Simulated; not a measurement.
Computed with DFT PBE, scalar-relativistic, plane waves, PAW, and for the lanthanide a 4f-in-core norm-conserving potential. All cells share a 690 eV cutoff and Γ-centred k meshes spaced at most about 0.3 Å⁻¹ (about 0.25 or finer for metals, 2π included). No spin polarisation.

These are static total energies at zero pressure.

Compare these two cells of Ho3Ge2F, each relaxed at this level.

1.

```cif
data_structure
_symmetry_space_group_name_H-M 'R-3m:H'
_symmetry_Int_Tables_number 166
_cell_length_a 4.3128
_cell_length_b 4.3128
_cell_length_c 30.8985
_cell_angle_alpha 90.000
_cell_angle_beta 90.000
_cell_angle_gamma 120.000
_cell_volume 497.71
loop_
_atom_site_label
_atom_site_type_symbol
_atom_site_symmetry_multiplicity
_atom_site_Wyckoff_symbol
_atom_site_fract_x
_atom_site_fract_y
_atom_site_fract_z
_atom_site_occupancy
Ho1 Ho 3 b 0.66667 0.33333 0.83333 1
Ho2 Ho 6 c 0.33333 0.66667 0.73656 1
Ge1 Ge 6 c 0.33333 0.66667 0.88797 1
F1 F 3 a 0.00000 0.00000 0.00000 1
```

2.

```cif
data_structure
_symmetry_space_group_name_H-M 'P-3m1'
_symmetry_Int_Tables_number 164
_cell_length_a 4.1693
_cell_length_b 4.1693
_cell_length_c 8.9088
_cell_angle_alpha 90.000
_cell_angle_beta 90.000
_cell_angle_gamma 120.000
_cell_volume 134.12
loop_
_atom_site_label
_atom_site_type_symbol
_atom_site_symmetry_multiplicity
_atom_site_Wyckoff_symbol
_atom_site_fract_x
_atom_site_fract_y
_atom_site_fract_z
_atom_site_occupancy
Ho1 Ho 2 d 0.66667 0.33333 0.15085 1
Ho2 Ho 1 b 0.00000 0.00000 0.50000 1
Ge1 Ge 2 d 0.66667 0.33333 0.68932 1
F1 F 1 a 0.00000 0.00000 0.00000 1
```

Task: Which would you expect to be lower, and how large is the difference?

Result: Cell 1 is lower, by 103 meV/atom. Cell 1 has space group R-3m (No. 166), 27.7 Å³/atom and a gap of 0.17 eV on its mesh; cell 2 has space group P-3m1 (No. 164), 22.4 Å³/atom and no gap. Counting Ge or Ho atoms around F (for each partner element, those within 1.25 times its shortest distance or 1.15 times the sum of covalent radii, where it is the nearest in units of that sum or under 1.3), cell 1 has F 2 and cell 2 has F 6. The lower one is the more open, so pressure narrows the difference. In cell 1, Ho on a site of symmetry -3m has 6 Ge at 3.01 Å; Ge is surrounded by 3 Ho at 2.81 Å and 3 Ho at 3.01 Å; around F lie 2 Ho at 2.16 Å; 1 more site not described. In cell 2, around Ho on a site of symmetry 3m lie 3 F at 2.76 Å and 3 Ge at 2.80 Å; Ge is surrounded by 6 Ho at 2.80–2.94 Å; around F lie 6 Ho at 2.76 Å; 1 more site not described. Both come from invented guesses.

Kohn–Sham gaps at this level usually fall short of measured ones. Cells relaxed within their symmetry can be saddle points.

The lanthanide is trivalent by construction, without f bands, f moments or other valences.
